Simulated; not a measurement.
SmGaTe₃: competing structures

Level of theory: DFT PBE, scalar-relativistic, plane waves, PAW, and for the lanthanide a 4f-in-core norm-conserving potential. All cells share a 690 eV cutoff and Γ-centred k meshes spaced at most about 0.3 Å⁻¹ (about 0.25 or finer for metals, 2π included). No spin polarisation.

Energies over the elements count from the elements' standard structures at the same level, with no fitted energy shifts.

All energies are static (0 K, no zero-point motion). The comparison covers the computed candidates alone. These runs have no spin–orbit coupling, which can matter for Te. Ga stands nearly free of neighbours here, and without spin polarisation the energy of such atoms comes out too high. The reference form of Te is held partly by dispersion forces, which this level lacks.

Invented guesses were relaxed alike, and ends that match in structure were merged. ΔE counts from the first row. Coordination counts Te atoms around Ga and Sm (those within 1.25 times the shortest such distance or 1.15 times the sum of covalent radii, 1.27 where that leaves under three; the shortest distance is added where it exceeds 1.18 times the sum of covalent radii). The ends were matched against large subsets of the Crystallography Open Database and the Materials Project, so a missing match doesn't prove that a structure is unreported.

| # | reached from | type and space group | atoms | Å³/atom | coordination | ΔE (meV/atom) | gap on mesh (eV) | in databases |
| --- | --- | --- | --- | --- | --- | --- | --- | --- |
| 1 | DyBPd3 type (Pm-3m) | cubic perovskite, Pm-3m (No. 221) | 5 | 31.0 | Sm 12, Ga 6 | 0 | 0.00 | no match |
| 2 | Rb3AuO type (Pm-3m) | Pm-3m (No. 221) | 5 | 42.9 | Sm 6, Ga 12 from 4.2 Å | 27 | 0.00 | no match |
| 3 | random cell | P6/mmm (No. 191) | 5 | 43.3 | Sm 6, Ga 12 from 4.4 Å | 84 | 0.00 | no match |

The lowest: Space group Pm-3m (No. 221), cubic, a = 5.373 Å. Sm is surrounded by 12 Te at 3.80 Å; Ga is surrounded by 6 Te at 2.69 Å; around Te lie 2 Ga at 2.69 Å, 4 Sm at 3.80 Å and 8 Te at 3.80 Å. Its energy over the elements is −0.28 eV/atom. Whether it is stable depends on the other phases of the system, which aren't compared here. An observed structure of this formula, if there is one, may be missing.

```
Sm Ga Te
1.0
     5.37283    0.00000    0.00000
     0.00000    5.37283    0.00000
     0.00000    0.00000    5.37283
Sm Ga Te
1 1 3
Cartesian
  0.0000 0.0000 0.0000
  2.6864 2.6864 2.6864
  0.0000 2.6864 2.6864
  2.6864 0.0000 2.6864
  2.6864 2.6864 0.0000
```

The second: Space group Pm-3m (No. 221), cubic, a = 5.987 Å. Sm has 6 Te at 2.99 Å; Ga is surrounded by 12 Te at 4.23 Å (long against the sum of covalent radii); around Te lie 2 Sm at 2.99 Å, 4 Ga at 4.23 Å and 8 Te at 4.23 Å. Counting Te atoms around Ga and Sm, the first has Sm 12, Ga 6 and the second has Sm 6, Ga 12 from 4.2 Å. Cells relaxed within their symmetry can be saddle points.

```cif
data_structure
_symmetry_space_group_name_H-M 'P 1'
_symmetry_Int_Tables_number 1
_cell_length_a 5.9872
_cell_length_b 5.9872
_cell_length_c 5.9872
_cell_angle_alpha 90.000
_cell_angle_beta 90.000
_cell_angle_gamma 90.000
_cell_volume 214.62
loop_
_atom_site_label
_atom_site_type_symbol
_atom_site_fract_x
_atom_site_fract_y
_atom_site_fract_z
_atom_site_occupancy
Sm1 Sm 0.50000 0.50000 0.50000 1
Ga1 Ga 0.00000 0.00000 0.00000 1
Te1 Te 0.50000 0.50000 0.00000 1
Te2 Te 0.00000 0.50000 0.50000 1
Te3 Te 0.50000 0.00000 0.50000 1
```

Some structure types and database cells were kept out of the candidates from the start, so a known form may be missing.

The lanthanide is trivalent by construction, without f bands, f moments or other valences. The reference runs of the other elements, and any phases without the lanthanide, used 420 eV, which shifts energies against them by under 10 meV/atom. The lanthanide's reference is the lowest of its hcp, dhcp and fcc cells.
